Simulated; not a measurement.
Elements on the sites of an ideal zinc blende lattice, at a guessed lattice constant:

```xyz
24
Lattice="-4.7728 -4.7728 0.0000 0.0000 4.7728 4.7728 -4.7728 4.7728 -4.7728" Properties=species:S:1:pos:R:3 pbc="T T T"
B    -2.3864   -2.3864    0.0000
B    -4.7728    0.0000    0.0000
B    -2.3864    0.0000    2.3864
B     0.0000    2.3864    2.3864
N    -8.3523    1.1932   -3.5796
N    -5.9660    1.1931   -1.1932
N    -1.1932    1.1932   -1.1932
Al    0.0000    0.0000    0.0000
Al   -7.1591    0.0000   -2.3864
Al   -4.7728    2.3864   -2.3864
Al   -2.3864    2.3863    0.0000
Al   -7.1591    2.3864    0.0000
Al   -4.7728    4.7728    0.0000
Al   -4.7728    2.3863    2.3864
Al   -2.3864    4.7727    2.3864
P    -5.9660    3.5796   -3.5796
P    -3.5796    3.5795   -1.1932
P    -3.5796    1.1932    1.1932
P    -1.1932    3.5796    1.1932
P    -5.9660    5.9660   -1.1932
P    -8.3523    3.5796   -1.1932
P    -5.9660    3.5795    1.1932
P    -3.5796    5.9659    1.1932
P    -3.5796   -1.1932   -1.1932
```

Cell and atoms were relaxed without symmetry on coarser meshes and computed once more. Method: DFT PBEsol, scalar-relativistic, plane waves, PAW.

Settings: cutoff 420 eV, Γ-centred mesh 6×6×4 on the computed 24-atom cell, Gaussian smearing of 0.02 eV; no spin polarisation.

The relaxation ran on 2×2×2 (shifted) and then 4×4×3 k points with a smearing of 0.1 eV, from sites shaken by 0.02 Å.

What does the relaxation give?

A volume of 14.93 Å³/atom and a gap on the mesh of 0.36 eV. It lies 0.44 eV/atom below the elements' standard states (static lattices, no corrections for gases). The atoms leave their sites by 0.34 Å (root mean square) and 0.78 Å at most, and the cell stretches by up to 3.9 % at fixed volume.

```xyz
24
Lattice="-5.0928 -4.8609 0.1165 -0.0440 4.7864 4.9491 -4.8562 4.7390 -4.8589" Properties=species:S:1:pos:R:3 pbc="T T T"
B    -2.8860   -2.4940    0.2495
B    -5.1466    0.0438   -0.0638
B    -2.7381   -0.0782    2.4604
B    -4.5965   -2.3248    2.0237
N    -8.6592    1.3583   -3.5641
N    -6.0830    0.9827   -0.9809
N    -1.1178    1.0790   -1.0828
Al   -9.8907    0.0203   -4.6512
Al   -7.4636    0.3379   -2.3255
Al   -5.0682    2.1353   -2.1512
Al   -2.3210    2.1954   -0.0760
Al   -7.2923    2.0572    0.0460
Al   -5.0857    4.8771    0.0385
Al   -5.2299    2.1181    2.7935
Al   -2.1861    4.5929    2.8336
P    -6.4300    3.4562   -3.5256
P    -3.6568    3.6964   -1.2657
P    -3.9014    0.9967    1.2260
P    -6.0076   -1.2561    1.2370
P    -6.6748    6.0841   -1.1814
P    -8.6742    3.3712   -1.3197
P    -6.3439    3.5891    1.4149
P    -3.5780    5.8524    1.4455
P    -3.8745   -1.2357   -0.9109
```

Cost: 2 runs of about 5.9 core-minutes in all (earlier runs that led there not counted), on Intel Xeon Platinum 8488C (Sapphire Rapids) (shared hosts).